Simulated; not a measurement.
Method: DFT PBE, scalar-relativistic, plane waves, PAW. All cells share a 420 eV cutoff and Γ-centred k meshes spaced at most about 0.3 Å⁻¹ (about 0.25 or finer for metals, 2π included). No spin polarisation.

All energies are static (0 K, no zero-point motion).

Two relaxed structures of GeF₅:

1. Space group P-62m (No. 189), hexagonal, a = 5.851 Å, c = 2.671 Å. Around Ge lie 6 F at 1.91 Å; around F on a site of symmetry m2m lie 2 Ge at 1.91 Å, 2 F at 2.35 Å and 6 F at 2.66–2.67 Å; around F on a site of symmetry -6 lie 8 F at 2.66–2.67 Å (long against covalent radii, as for large ions).

2. Space group Cmmm (No. 65), orthorhombic, a = 3.327 Å, b = 11.320 Å, c = 3.893 Å. Ge has 4 F at 2.06 Å, 4 F at 2.32 Å and 4 F at 2.56 Å; F on a site of symmetry m2m has 2 Ge at 2.06 Å, 3 F at 2.29–2.42 Å and 4 F at 2.56 Å; F on a site of symmetry mmm has 4 F at 2.09 Å, 4 F at 2.29 Å and 4 Ge at 2.56 Å (long against covalent radii, as for large ions); F on a second site of symmetry m2m has 2 F at 2.09 Å, 2 Ge at 2.32 Å and 5 F at 2.52–2.56 Å.

Problem. Which would you expect to be lower, and how large is the difference?

Solution. Cell 1 is lower, by 178 meV/atom. Cell 1 has space group P-62m (No. 189), 13.2 Å³/atom and no gap on its mesh; cell 2 has space group Cmmm (No. 65), 12.2 Å³/atom and no gap. Counting F atoms around Ge (those within 1.25 times the shortest such distance or 1.15 times the sum of covalent radii, 1.27 where that leaves under three; a plus sign parts nearer from farther groups), cell 1 has Ge 6 and cell 2 has Ge 4+4+4. Both come from invented guesses. The lowest form computed isn't among them: it has space group R-3m (No. 166), 11.7 Å³/atom and lies 192 meV/atom below the best shown.

No dispersion correction is applied, so the spacing and binding between layers, chains or molecules are poorly described (P-62m, Cmmm), and this can change margins and order among such cells. In P-62m, Cmmm an odd number of electrons in the primitive cell allows no gap without spin; a larger cell or a magnetic state could open one. A magnetic state wasn't ruled out in cells without spin, among them P-62m, Cmmm. Cells relaxed within their symmetry can be saddle points. Some types were kept out of the candidates beforehand, so the set may lack a known form.
